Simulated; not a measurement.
# Cu(111) film, 3 layers, cover O: surface scattering

Wanted: the relaxed structure and the transmission of Cu(111) film, 3 layers, cover O.

Method: plane-wave DFT, PBE, PAW files; relaxation of the atoms about the surface defect; PAW set soft_1, in the first sound run; inputs show where later runs differ.

### Step 1. The starting structure

The cell holds 51 atoms: 48 Cu and 3 O. Its edges and angles: a = 17.261 Å, b = 2.556 Å, c = 35.419 Å, α = 90.0°, β = 90.0°, γ = 90.0°. It derives from Cu. Vacuum lies along a. The structure's axis is c.

### Step 2. Relaxing about the defect

The neighbours of the defect are let go while the lead's layers stay on their sites, since a lead must repeat to 0.01 Å.

input.yaml reads:

```yaml
crystal:
  lattice:
    - [17.2612943873, 0.0, 0.0]
    - [0.0, 2.5561627297, 0.0]
    - [0.0, 0.0, 35.4192297623]
  atoms:
    - { symbol: Cu, position: [0.2606988734, 0.0, 0.0] }
    - { symbol: Cu, position: [0.2606988734, 0.5, 0.0625] }
    - { symbol: Cu, position: [0.3816109025, 0.0, 0.0416666667] }
    - { symbol: Cu, position: [0.3816109025, 0.5, 0.1041666667] }
    - { symbol: Cu, position: [0.5025229316, 0.0, 0.0833333333] }
    - { symbol: Cu, position: [0.5025229316, 0.5, 0.0208333333] }
    - { symbol: Cu, position: [0.2606988734, 0.0, 0.125] }
    - { symbol: Cu, position: [0.2606988734, 0.5, 0.1875] }
    - { symbol: Cu, position: [0.3816109025, 0.0, 0.1666666667] }
    - { symbol: Cu, position: [0.3816109025, 0.5, 0.2291666667] }
    - { symbol: Cu, position: [0.5025229316, 0.0, 0.2083333333] }
    - { symbol: Cu, position: [0.5025229316, 0.5, 0.1458333333] }
    - { symbol: Cu, position: [0.2606988734, 0.0, 0.25] }
    - { symbol: Cu, position: [0.2606988734, 0.5, 0.3125] }
    - { symbol: Cu, position: [0.3816109025, 0.0, 0.2916666667] }
    - { symbol: Cu, position: [0.3816109025, 0.5, 0.3541666667] }
    - { symbol: Cu, position: [0.5025229316, 0.0, 0.3333333333] }
    - { symbol: Cu, position: [0.5025229316, 0.5, 0.2708333333] }
    - { symbol: Cu, position: [0.2606988734, 0.0, 0.375] }
    - { symbol: Cu, position: [0.2606988734, 0.5, 0.4375] }
    - { symbol: Cu, position: [0.3816109025, 0.0, 0.4166666667] }
    - { symbol: Cu, position: [0.3816109025, 0.5, 0.4791666667] }
    - { symbol: Cu, position: [0.5025229316, 0.0, 0.4583333333] }
    - { symbol: Cu, position: [0.5025229316, 0.5, 0.3958333333] }
    - { symbol: Cu, position: [0.2606988734, 0.0, 0.5] }
    - { symbol: Cu, position: [0.2606988734, 0.5, 0.5625] }
    - { symbol: Cu, position: [0.3816109025, 0.0, 0.5416666667] }
    - { symbol: Cu, position: [0.3816109025, 0.5, 0.6041666667] }
    - { symbol: Cu, position: [0.5025229316, 0.0, 0.5833333333] }
    - { symbol: Cu, position: [0.5025229316, 0.5, 0.5208333333] }
    - { symbol: Cu, position: [0.2606988734, 0.0, 0.625] }
    - { symbol: Cu, position: [0.2606988734, 0.5, 0.6875] }
    - { symbol: Cu, position: [0.3816109025, 0.0, 0.6666666667] }
    - { symbol: Cu, position: [0.3816109025, 0.5, 0.7291666667] }
    - { symbol: Cu, position: [0.5025229316, 0.0, 0.7083333333] }
    - { symbol: Cu, position: [0.5025229316, 0.5, 0.6458333333] }
    - { symbol: Cu, position: [0.2606988734, 0.0, 0.75] }
    - { symbol: Cu, position: [0.2606988734, 0.5, 0.8125] }
    - { symbol: Cu, position: [0.3816109025, 0.0, 0.7916666667] }
    - { symbol: Cu, position: [0.3816109025, 0.5, 0.8541666667] }
    - { symbol: Cu, position: [0.5025229316, 0.0, 0.8333333333] }
    - { symbol: Cu, position: [0.5025229316, 0.5, 0.7708333333] }
    - { symbol: Cu, position: [0.2606988734, 0.0, 0.875] }
    - { symbol: Cu, position: [0.2606988734, 0.5, 0.9375] }
    - { symbol: Cu, position: [0.3816109025, 0.0, 0.9166666667] }
    - { symbol: Cu, position: [0.3816109025, 0.5, 0.9791666667] }
    - { symbol: Cu, position: [0.5025229316, 0.0, 0.9583333333] }
    - { symbol: Cu, position: [0.5025229316, 0.5, 0.8958333333] }
    - { symbol: O, position: [0.5814141242, 0.5, 0.4375] }
    - { symbol: O, position: [0.5814141242, 0.0, 0.5] }
    - { symbol: O, position: [0.5814141242, 0.5, 0.5625] }
kpoints:
  mp_grid: { grid: [1, 9, 1] }
hamiltonian:
  xc: pbe
  pseudopotentials: { kind: paw, paw: { folder: soft_1 } }
scf:
  occupations: { method: fermi_dirac, width: 0.1 }
relax:
  f_tol: 0.03
  max_steps: 40
  constraints:
    - { sites: [0, 1, 2, 3, 4, 5, 6, 7, 8, 9, 10, 11, 12, 13, 14, 16, 17, 18, 19, 24, 25, 30, 31, 32, 33, 34, 36, 37, 38, 39, 40, 41, 42, 43, 44, 45, 46, 47] }
```

Run with:

```
dft run input.yaml --threads 8 --pin off --max-ram 15360MiB --backend cpu --events-out ev --progress --plain --runs-dir out
```

Numbers of over 12 decimals in the logs are rounded to 6 here.

Output:

```text
Engine: dft, x86_64-unknown-linux-gnu
Pseudopotentials: kind: paw
Pseudopotential: Cu, paw, valence charge 19, recommended cutoff 420 eV (normal), soft_1/Cu.paw
Pseudopotential: O, paw, valence charge 6, recommended cutoff 420 eV (normal), soft_1/O.paw
Functional definition: PBE
  parameter kappa = 0.804
  parameter beta = 0.066725
  exchange = pbe_x(kappa = kappa, mu = beta*pi^2/3)
  correlation = pbe_c(beta = beta)
Crystal: 51 atoms, lattice volume = 1562.791 Å³
Basis set: ecut = 420 eV, 30615 PW (Γ), exchange–correlation on 240×36×480 points (8 copies of the dense FFT grid, shifted against one another)
Bands: 558, of which v1, the nominal top of the filled ones, is band 465 counted from 1 (464 counted from 0)
Symmetry: 2 space group operations
Space group: Pm (ITA 6), of the structure as read, at distance tolerance 1.2e-4 Å
k-points: 5 of 9
Non-local potential: Cu, projectors of the file, l = 0: 3, l = 1: 2, l = 2: 3, l = 3: 1
Non-local potential: O, projectors of the file, l = 0: 2, l = 1: 2, l = 2: 1
PAW form: soft (Blöchl's): semilocal exchange-correlation on the pseudo side does not see the compensation charge
PAW one-centre angular grid: Cu, 590 points (default); XC on 64 Gauss nodes
PAW one-centre angular grid: O, 110 points (default); XC on 64 Gauss nodes
Initial density: superposition of atomic densities (neutral atoms: chi_scale 0, normalization atom)
Initial wavefunctions: pseudopotential atomic-orbital guess
Functional: x = pbe(κ = 0.804, μ = 0.219515), c = pbe(β = 0.066725)
SCF iter   1: F=—  HF=-319740.331335 eV  |F-HF|=—  |Δ(HF+E_count)|=         —  Δρ=1.67e-1  dr2=3.73e2  ethr=3.10e-3  ⟨swp⟩=6.4  Hψ=11027  notcnv=0  defer=174
preconditioner: auto → LDOS  [metal: Δε(μ)=0.044 eV  Ē_g=7.513 eV  σ=0.100 eV  W_gap=0.11  n_scr=318 (ndim 8)  ℏωp=21.9 eV  f_vac=0.570  D(μ)=27.27/eV (n_scr^D=148)  β→1.0]
SCF iter   2: F=—  HF=-319970.804300 eV  |F-HF|=—  |Δ(HF+E_count)|=    2.30e2  Δρ=3.18e-1  dr2=1.45e3  ethr=3.10e-3  ⟨swp⟩=4.0  Hψ=8789  notcnv=0  defer=302  recentre
SCF iter   3: F=—  HF=-319697.052667 eV  |F-HF|=—  |Δ(HF+E_count)|=    2.74e2  Δρ=5.92e-2  dr2=1.07e2  ethr=3.10e-3  ⟨swp⟩=4.0  Hψ=7316  notcnv=0  defer=302
SCF iter   4: F=—  HF=-319690.632380 eV  |F-HF|=—  |Δ(HF+E_count)|=    6.42e0  Δρ=3.59e-2  dr2=2.91e1  ethr=3.10e-3  ⟨swp⟩=2.2  Hψ=4512  notcnv=0  defer=309
SCF iter   5: F=—  HF=-319689.226441 eV  |F-HF|=—  |Δ(HF+E_count)|=    1.41e0  Δρ=1.86e-2  dr2=6.88e0  ethr=3.10e-3  ⟨swp⟩=2.0  Hψ=3311  notcnv=0  defer=308
SCF iter   6: F=—  HF=-319689.463213 eV  |F-HF|=—  |Δ(HF+E_count)|=   2.37e-1  Δρ=2.00e-2  dr2=5.75e0  ethr=7.40e-4  ⟨swp⟩=2.0  Hψ=3879  notcnv=0  defer=308
SCF iter   7: F=—  HF=-319688.995102 eV  |F-HF|=—  |Δ(HF+E_count)|=   4.68e-1  Δρ=1.06e-2  dr2=3.02e0  ethr=6.19e-4  ⟨swp⟩=2.0  Hψ=4299  notcnv=0  defer=308
SCF iter   8: F=—  HF=-319689.003661 eV  |F-HF|=—  |Δ(HF+E_count)|=   8.56e-3  Δρ=7.34e-3  dr2=6.87e-1  ethr=3.25e-4  ⟨swp⟩=2.0  Hψ=3371  notcnv=0  defer=308
SCF iter   9: F=—  HF=-319688.983127 eV  |F-HF|=—  |Δ(HF+E_count)|=   2.05e-2  Δρ=2.94e-3  dr2=1.10e-1  ethr=7.39e-5  ⟨swp⟩=2.0  Hψ=3791  notcnv=0  defer=308
SCF iter  10: F=—  HF=-319689.002678 eV  |F-HF|=—  |Δ(HF+E_count)|=   1.96e-2  Δρ=1.77e-3  dr2=1.09e-1  ethr=1.18e-5  ⟨swp⟩=2.0  Hψ=3807  notcnv=0  defer=308
SCF iter  11: F=—  HF=-319689.013835 eV  |F-HF|=—  |Δ(HF+E_count)|=   1.12e-2  Δρ=1.19e-3  dr2=9.48e-2  ethr=1.17e-5  ⟨swp⟩=2.0  Hψ=2521  notcnv=0  defer=308
SCF iter  12: F=—  HF=-319689.015671 eV  |F-HF|=—  |Δ(HF+E_count)|=   1.84e-3  Δρ=6.60e-4  dr2=1.58e-2  ethr=1.02e-5  ⟨swp⟩=1.0  Hψ=2620  notcnv=0  defer=309
SCF iter  13: F=—  HF=-319689.016760 eV  |F-HF|=—  |Δ(HF+E_count)|=   1.09e-3  Δρ=3.19e-4  dr2=2.51e-3  ethr=1.70e-6  ⟨swp⟩=2.0  Hψ=3959  notcnv=0  defer=309
SCF iter  14: F=—  HF=-319689.016991 eV  |F-HF|=—  |Δ(HF+E_count)|=   2.31e-4  Δρ=1.66e-4  dr2=4.21e-4  ethr=2.70e-7  ⟨swp⟩=1.8  Hψ=2770  notcnv=0  defer=309
SCF iter  15: F=—  HF=-319689.017289 eV  |F-HF|=—  |Δ(HF+E_count)|=   2.98e-4  Δρ=9.53e-5  dr2=1.38e-4  ethr=4.53e-8  ⟨swp⟩=2.0  Hψ=3863  notcnv=0  defer=309
SCF iter  16: F=—  HF=-319689.017332 eV  |F-HF|=—  |Δ(HF+E_count)|=   4.37e-5  Δρ=6.11e-5  dr2=5.74e-5  ethr=1.48e-8  ⟨swp⟩=2.0  Hψ=3828  notcnv=0  defer=309
SCF iter  17: F=-319689.017341 eV  HF=-319689.017327 eV  |F-HF|=1.44e-5  |Δ(HF+E_count)|=   5.69e-6  Δρ=3.56e-5  dr2=1.99e-5  ethr=2.42e-9  ⟨swp⟩=3.0  Hψ=10262  notcnv=0
SCF 1 converged in 17 iterations: F = -319689.017341 eV  dr2 = 1.99e-5
  greatest PAW one-centre occupation: 1.000 electrons in one spin orbital (limit 2), on the Cu atom at site 35 (counted from 0), in its partial waves of l = 0
relax step   1: F+E_penalty+E_count = -319689.01734108 eV  Δ(F+E_penalty+E_count) = +0.000e0 eV  max|allowed force component| = 1.716e0 eV/Å  Δτ_max = 0.0000 Å  (17 SCF iters, dr2 threshold 2.25e-5 eV, accepted)
Initial density: handed on by an earlier stage of this run
Initial wavefunctions: those handed on with the density
iter 1 solved again at ethr=1.70e-4 eV; its pass at ethr=3.10e-3 eV (dr2=1.58e0 eV) is discarded
SCF iter   1: F=—  HF=-319689.764409 eV  |F-HF|=—  |Δ(HF+E_count)|=         —  Δρ=8.53e-3  dr2=1.69e0  ethr=1.70e-4  ⟨swp⟩=2.0  Hψ=9581  notcnv=0  defer=305
preconditioner: auto → LDOS  [metal: Δε(μ)=0.038 eV  Ē_g=8.297 eV  σ=0.100 eV  W_gap=0.09  n_scr=318 (ndim 8)  ℏωp=21.9 eV  f_vac=0.571  D(μ)=23.35/eV (n_scr^D=134)  β→1.0]
SCF iter   2: F=—  HF=-319689.652430 eV  |F-HF|=—  |Δ(HF+E_count)|=   1.12e-1  Δρ=3.42e-3  dr2=1.85e-1  ethr=1.70e-4  ⟨swp⟩=2.0  Hψ=4716  notcnv=0  defer=305
SCF iter   3: F=—  HF=-319689.666540 eV  |F-HF|=—  |Δ(HF+E_count)|=   1.41e-2  Δρ=4.35e-3  dr2=1.96e-1  ethr=1.99e-5  ⟨swp⟩=2.6  Hψ=4981  notcnv=0  defer=305
SCF iter   4: F=—  HF=-319689.641540 eV  |F-HF|=—  |Δ(HF+E_count)|=   2.50e-2  Δρ=1.50e-3  dr2=4.36e-2  ethr=1.99e-5  ⟨swp⟩=2.2  Hψ=4626  notcnv=0  defer=305
SCF iter   5: F=—  HF=-319689.642886 eV  |F-HF|=—  |Δ(HF+E_count)|=   1.35e-3  Δρ=1.32e-3  dr2=2.36e-2  ethr=4.69e-6  ⟨swp⟩=2.0  Hψ=4201  notcnv=0  defer=309
SCF iter   6: F=—  HF=-319689.641458 eV  |F-HF|=—  |Δ(HF+E_count)|=   1.43e-3  Δρ=6.90e-4  dr2=9.71e-3  ethr=2.54e-6  ⟨swp⟩=2.0  Hψ=3432  notcnv=0  defer=309
SCF iter   7: F=—  HF=-319689.641774 eV  |F-HF|=—  |Δ(HF+E_count)|=   3.16e-4  Δρ=4.23e-4  dr2=3.49e-3  ethr=1.04e-6  ⟨swp⟩=2.0  Hψ=3504  notcnv=0  defer=309
SCF iter   8: F=—  HF=-319689.642087 eV  |F-HF|=—  |Δ(HF+E_count)|=   3.13e-4  Δρ=2.32e-4  dr2=7.49e-4  ethr=3.75e-7  ⟨swp⟩=2.0  Hψ=3874  notcnv=0  defer=309
[...]
SCF iter   4: F=—  HF=-319691.631823 eV  |F-HF|=—  |Δ(HF+E_count)|=   4.03e-6  Δρ=1.43e-5  dr2=2.30e-6  ethr=1.13e-9  ⟨swp⟩=2.0  Hψ=4782  notcnv=0  defer=313
SCF iter   5: F=—  HF=-319691.631823 eV  |F-HF|=—  |Δ(HF+E_count)|=   8.02e-7  Δρ=2.90e-6  dr2=1.01e-7  ethr=2.48e-10  ⟨swp⟩=2.0  Hψ=4647  notcnv=0  defer=313
SCF iter   6: F=-319691.631824 eV  HF=-319691.631824 eV  |F-HF|=1.97e-7  |Δ(HF+E_count)|=   3.87e-7  Δρ=2.01e-6  dr2=4.39e-8  ethr=1.08e-11  ⟨swp⟩=4.0  Hψ=8555  notcnv=0
SCF 19 converged in 6 iterations: F = -319691.631824 eV  dr2 = 4.39e-8
relax step  19: F+E_penalty+E_count = -319691.63182408 eV  Δ(F+E_penalty+E_count) = -1.768e-5 eV  max|allowed force component| = 9.440e-3 eV/Å  Δτ_max = 0.0000 Å  (6 SCF iters, accepted)
SCF converged after 6 iterations
Free energy (F): -319691.631824 eV
Harris-Foulkes:  -319691.631824 eV  (|F-HF|=1.97e-7)
Internal energy: -319690.939577 eV  (E = F + TS)
E sigma→0 (E₀):  -319691.285701 eV
Entropy (-TS):   -0.692247 eV (-13.573 meV/atom)
Fermi energy:    2.939720 eV
--- Per-component energies (eV) ---
  E_band       = -29763.827413
  E_kinetic    = 13031.429642
  E_local      = -1227894.242297  (includes V_loc(G=0)·N_el)
  E_nonlocal   = 42958.946774
  E_hartree    = 591236.430170
  E_xc         = -3487.112625
  E_vxc        = -4495.929645  (∫ρ·V_xc dr)
  E_paw        = -87671.553513  (= ΣΔE_a)
  E_vpaw       = -35836.994910  (= ΣTr[D̂ρ^β])
  E_aug_tail   = 0.048719  (compensation charges beyond the density's cutoff)
  E_ewald      = 352135.113553
  E_smearing   = -0.692247  (= −TS)
  E_closure    = 0.000000  (closes the sum)
  Σ components = -319691.631824   (vs F -319691.631824, Δ=0.00e0)
--- Forces (eV/Å), atoms counted from 1 ---
  atom   1  Cu     0.04742745     0.00000000     0.00789655
  atom   2  Cu     0.04773268     0.00000000     0.00344658
  atom   3  Cu     0.01290280     0.00000000    -0.00288802
  atom   4  Cu     0.01314894     0.00000000     0.00571336
  atom   5  Cu    -0.05223825     0.00000000    -0.00460998
  atom   6  Cu    -0.05054820     0.00000000    -0.00910683
  atom   7  Cu     0.04531559     0.00000000     0.01203996
  atom   8  Cu     0.04354699     0.00000000     0.00098174
  atom   9  Cu     0.00597676     0.00000000    -0.00708097
  atom  10  Cu     0.00052781     0.00000000     0.00669283
  atom  11  Cu    -0.05940008     0.00000000    -0.01385046
  atom  12  Cu    -0.05087041     0.00000000    -0.01060736
  atom  13  Cu     0.03854890     0.00000000     0.02950007
  atom  14  Cu     0.11118100     0.00000000     0.00512952
  atom  15  Cu     0.01516898     0.00000000     0.03167863
  atom  16  Cu    -0.00109524     0.00000000     0.00064860
  atom  17  Cu    -0.16514403     0.00000000    -0.36257975
  atom  18  Cu    -0.05199956     0.00000000    -0.00015272
  atom  19  Cu    -0.03618719     0.00000000     0.00046924
  atom  20  Cu     0.01262843     0.00000000    -0.02347798
  atom  21  Cu    -0.00082024     0.00000000     0.00262864
  atom  22  Cu    -0.00363411     0.00000000    -0.00270405
  atom  23  Cu    -0.00091678     0.00000000    -0.00057657
  atom  24  Cu    -0.00389346     0.00000000     0.00318478
  atom  25  Cu     0.01150638     0.00000000     0.02397714
  atom  26  Cu     0.11161498     0.00000000    -0.05165930
  atom  27  Cu    -0.00282622     0.00000000    -0.00271758
  atom  28  Cu     0.00943999     0.00000000    -0.00150555
  atom  29  Cu    -0.00790198     0.00000000    -0.00361360
  atom  30  Cu     0.00049365     0.00000000     0.00446116
  atom  31  Cu     0.06941550     0.00000000     0.00205958
  atom  32  Cu     0.03432625     0.00000000    -0.01219911
  atom  33  Cu    -0.00414632     0.00000000    -0.05990620
  atom  34  Cu    -0.01568424     0.00000000     0.01176683
  atom  35  Cu    -0.17144757     0.00000000     0.40685449
  atom  36  Cu     0.00040431     0.00000000     0.00428434
  atom  37  Cu     0.07123654     0.00000000    -0.00129962
  atom  38  Cu     0.03470798     0.00000000     0.01095222
  atom  39  Cu     0.01435321     0.00000000    -0.00677797
  atom  40  Cu     0.00857997     0.00000000    -0.01286215
  atom  41  Cu    -0.05855707     0.00000000    -0.00419105
  atom  42  Cu    -0.04142409     0.00000000     0.01345895
  atom  43  Cu     0.04657298     0.00000000     0.00614039
  atom  44  Cu     0.04059080     0.00000000     0.00453143
  atom  45  Cu     0.01381710     0.00000000     0.00210145
  atom  46  Cu     0.01072169     0.00000000     0.00078622
  atom  47  Cu    -0.05130246     0.00000000    -0.00537602
  atom  48  Cu    -0.05326981     0.00000000     0.00400443
  atom  49  O      0.00600852     0.00000000    -0.00420483
  atom  50  O      0.00055373     0.00000000     0.00293706
  atom  51  O      0.00481037     0.00000000    -0.00438161
  max |Σ_I F_I| component: 4.70e-5 eV/Å
--- Relaxed structure (19 steps of the walk, 19 accepted, 0 SCFs on fresh bases) ---
  F+E_penalty+E_count = -319691.63182408 eV   max|allowed force component| = 9.440e-3 eV/Å
  atoms:
    - { symbol: Cu, position: [0.2606988734, 0.0, 0.0] }
    - { symbol: Cu, position: [0.2606988734, 0.5, 0.0625] }
    - { symbol: Cu, position: [0.381611, 0.0, 0.041667] }
    - { symbol: Cu, position: [0.381611, 0.5, 0.104167] }
    - { symbol: Cu, position: [0.5025229316, 0.0, 0.083333] }
    - { symbol: Cu, position: [0.5025229316, 0.5, 0.020833] }
    - { symbol: Cu, position: [0.2606988734, 0.0, 0.125] }
    - { symbol: Cu, position: [0.2606988734, 0.5, 0.1875] }
    - { symbol: Cu, position: [0.381611, 0.0, 0.166667] }
    - { symbol: Cu, position: [0.381611, 0.5, 0.229167] }
    - { symbol: Cu, position: [0.5025229316, 0.0, 0.208333] }
    - { symbol: Cu, position: [0.5025229316, 0.5, 0.145833] }
    - { symbol: Cu, position: [0.2606988734, 0.0, 0.25] }
    - { symbol: Cu, position: [0.2606988734, 0.5, 0.312500] }
    - { symbol: Cu, position: [0.381611, 0.0, 0.291667] }
    - { symbol: Cu, position: [0.381576, 0.5, 0.354604] }
    - { symbol: Cu, position: [0.5025229316, 0.0, 0.3333333333] }
    - { symbol: Cu, position: [0.5025229316, 0.5, 0.270833] }
    - { symbol: Cu, position: [0.2606988734, 0.0, 0.375] }
    - { symbol: Cu, position: [0.2606988734, 0.5, 0.437500] }
    - { symbol: Cu, position: [0.381731, 0.0, 0.416707] }
    - { symbol: Cu, position: [0.379653, 0.5, 0.477972] }
    - { symbol: Cu, position: [0.595742, 0.0, 0.449514] }
    - { symbol: Cu, position: [0.500870, 0.5, 0.394314] }
    - { symbol: Cu, position: [0.2606988734, 0.0, 0.5] }
    - { symbol: Cu, position: [0.2606988734, 0.5, 0.562500] }
    - { symbol: Cu, position: [0.382757, 0.0, 0.540505] }
    - { symbol: Cu, position: [0.380444, 0.5, 0.603583] }
    - { symbol: Cu, position: [0.506582, 0.0, 0.580499] }
    - { symbol: Cu, position: [0.502870, 0.5, 0.517881] }
    - { symbol: Cu, position: [0.2606988734, 0.0, 0.625000] }
    - { symbol: Cu, position: [0.2606988734, 0.5, 0.687500] }
    - { symbol: Cu, position: [0.381611, 0.0, 0.6666666667] }
    - { symbol: Cu, position: [0.381611, 0.5, 0.729167] }
    - { symbol: Cu, position: [0.5025229316, 0.0, 0.708333] }
    - { symbol: Cu, position: [0.504174, 0.5, 0.648910] }
    - { symbol: Cu, position: [0.2606988734, 0.0, 0.75] }
    - { symbol: Cu, position: [0.2606988734, 0.5, 0.8125] }
    - { symbol: Cu, position: [0.381611, 0.0, 0.791667] }
    - { symbol: Cu, position: [0.381611, 0.5, 0.854167] }
    - { symbol: Cu, position: [0.5025229316, 0.0, 0.833333] }
    - { symbol: Cu, position: [0.5025229316, 0.5, 0.770833] }
    - { symbol: Cu, position: [0.2606988734, 0.0, 0.875000] }
    - { symbol: Cu, position: [0.2606988734, 0.5, 0.937500] }
    - { symbol: Cu, position: [0.381611, 0.0, 0.9166666667] }
    - { symbol: Cu, position: [0.381611, 0.5, 0.9791666667] }
    - { symbol: Cu, position: [0.5025229316, 0.0, 0.958333] }
    - { symbol: Cu, position: [0.5025229316, 0.5, 0.895833] }
    - { symbol: O, position: [0.603351, 0.5, 0.412457] }
    - { symbol: O, position: [0.572931, 0.0, 0.499601] }
    - { symbol: O, position: [0.566719, 0.5, 0.605710] }
```

Elapsed: 49 min, on 8 threads of Intel Xeon at 2.70GHz, shared host; peak memory 8.3 GiB.

This run has no spin polarisation, although Cu can carry a moment.

Relaxation path:

```
step  energy less that of the first step (eV)  largest force component (eV/Å)
   1                                   0.0000                          1.7157
   2                                  -0.6251                          1.4475
   3                                  -1.2346                          0.5504
   4                                  -1.3479                          0.3464
   5                                  -1.4097                          0.2211
   6                                  -1.4849                          0.4845
   7                                  -1.6382                          0.8527
   8                                  -1.8776                          0.8829
   9                                  -2.0431                          0.7639
  10                                  -2.1874                          0.2434
  11                                  -2.2463                          0.4879
  12                                  -2.3242                          0.6292
  13                                  -2.4179                          0.5646
  14                                  -2.5224                          0.3252
  15                                  -2.5857                          0.1478
  16                                  -2.6103                          0.1238
  17                                  -2.6109                          0.1774
  18                                  -2.6145                          0.0095
  19                                  -2.6145                          0.0094
```

Forces are held to the 2 operations that the run works with; a distortion that breaks them can't arise in this run.

The atoms that moved most (Å):

```
atom      dx     dy      dz  length
Cu23   1.609  0.000  -0.312   1.639
 O51  -0.254  0.000   1.530   1.551
 O49   0.379  0.000  -0.887   0.964
 O50  -0.146  0.000  -0.014   0.147
Cu29   0.070  0.000  -0.100   0.122
Cu36   0.029  0.000   0.109   0.113
Cu30   0.006  0.000  -0.105   0.105
Cu24  -0.029  0.000  -0.054   0.061
```

Numbers from this step:

```
free energy             : -319691.6318 eV
energy at zero smearing : -319691.2857 eV
Fermi energy            : 2.940 eV
```

The largest force component on a free atom ends at 0.0094 eV/Å, under the tolerance of 0.03, after 19 steps.

(Part 1 of 2 ends here.)

[Logs are printed without paths, hosts, clocks, repeated set-up lines and the standing remarks that a program may print on its own settings, such as how far it seeks lower states.]

[Hosts, paths, dates, database ids (printed as entryN), source tags and the programs' standing remarks are cut or masked in the printed files.]
